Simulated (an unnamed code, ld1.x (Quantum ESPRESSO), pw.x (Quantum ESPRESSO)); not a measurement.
pw.x on fcc Si: one setting changed

Potential: norm-conserving Troullier–Martins (Kleinman–Bylander form), ld1.x (Quantum ESPRESSO) 7.5, PBE; core [Ne], reference 3s2 3p2; waves: 3s (bound): rc 1.80 bohr; 3p (bound): rc 1.90 bohr; 3d channel at 0.2 Ry: rc 1.50 bohr; local part: the d channel; core correction: a·sin(br)/r model core inside 1.55 bohr.

The reference run (k-mesh 15³, cutoffs 50/200 Ry, Fermi–Dirac 0.01 Ry, mixing_beta 0.4, conv_thr 1e-9, no spin) gives -0.54 GPa at 14.425 Å³/atom, where all-electron LAPW gives 0.32 GPa. This run, with its own iteration cap, changes tot_charge to 3, a wrong or extreme entry chosen on purpose.

```
&control
  calculation='scf', prefix='x', pseudo_dir='./', outdir='./tmp', tstress=.true., disk_io='none'
/
&system
  ibrav=0, nat=1, ntyp=1, ecutwfc=50, ecutrho=200, nbnd=9,
  occupations='smearing', smearing='fd', degauss=0.01, tot_charge=3
/
&electrons
  conv_thr=1e-09, mixing_beta=0.4, electron_maxstep=70
/
ATOMIC_SPECIES
Si 1.0 Si.UPF
CELL_PARAMETERS angstrom
  0.00000000 1.93209559 1.93209559
  1.93209559 0.00000000 1.93209559
  1.93209559 1.93209559 0.00000000
ATOMIC_POSITIONS crystal
Si 0.0000 0.0000 0.0000
K_POINTS automatic
15 15 15 0 0 0
```

```bash
pw.x < Si.scf.in > Si.scf.out
```

Problem. How does the run end?

Solution. It converges in 5 iterations; the free energy moves by -24.71 eV/atom and the pressure by -403.75 GPa. The cell is charged against a uniform background, so energy and pressure depend on the zero of the potential and are not those of the crystal.

```
Message from routine setup:
     using ibrav=0 with symmetry is DISCOURAGED, use correct ibrav instead
     lattice parameter (alat)  =       5.1635  a.u.
     unit-cell volume          =      97.3447 (a.u.)^3
     number of electrons       =         1.00
     number of Kohn-Sham states=            9
     kinetic-energy cutoff     =      50.0000  Ry
     charge density cutoff     =     200.0000  Ry
     scf convergence threshold =      1.0E-09
     Exchange-correlation= PBE
     number of k points=   120  Fermi-Dirac smearing, width (Ry)=  0.0100
     iteration #  1     ecut=    50.00 Ry     beta= 0.40
     total energy              =      -9.87308681 Ry
     estimated scf accuracy    <       0.00015099 Ry
     iteration #  2     ecut=    50.00 Ry     beta= 0.40
     total energy              =      -9.87313284 Ry
     estimated scf accuracy    <       0.00005716 Ry
     iteration #  3     ecut=    50.00 Ry     beta= 0.40
     total energy              =      -9.87313657 Ry
     estimated scf accuracy    <       0.00000005 Ry
     iteration #  4     ecut=    50.00 Ry     beta= 0.40
     total energy              =      -9.87313663 Ry
     estimated scf accuracy    <          3.1E-09 Ry
     iteration #  5     ecut=    50.00 Ry     beta= 0.40
     the Fermi energy is     5.5310 ev
!    total energy              =      -9.87313663 Ry
     estimated scf accuracy    <          1.3E-11 Ry
     smearing contrib. (-TS)   =      -0.00131875 Ry
     The total energy is F=E-TS. E is the sum of the following terms:
     one-electron contribution =       0.78717878 Ry
     hartree contribution      =       0.00214347 Ry
     xc contribution           =      -0.61524155 Ry
     ewald contribution        =     -10.04589857 Ry
     convergence has been achieved in   5 iterations
          total   stress  (Ry/bohr**3)                   (kbar)     P=    -4042.85
     Message from routine punch:
     Nothing written, as per user request (disk_io='none')
```

The run took about 6.2 s on one core of a shared host (Neoverse-V1, 32 threads, 247 GiB, load 17).
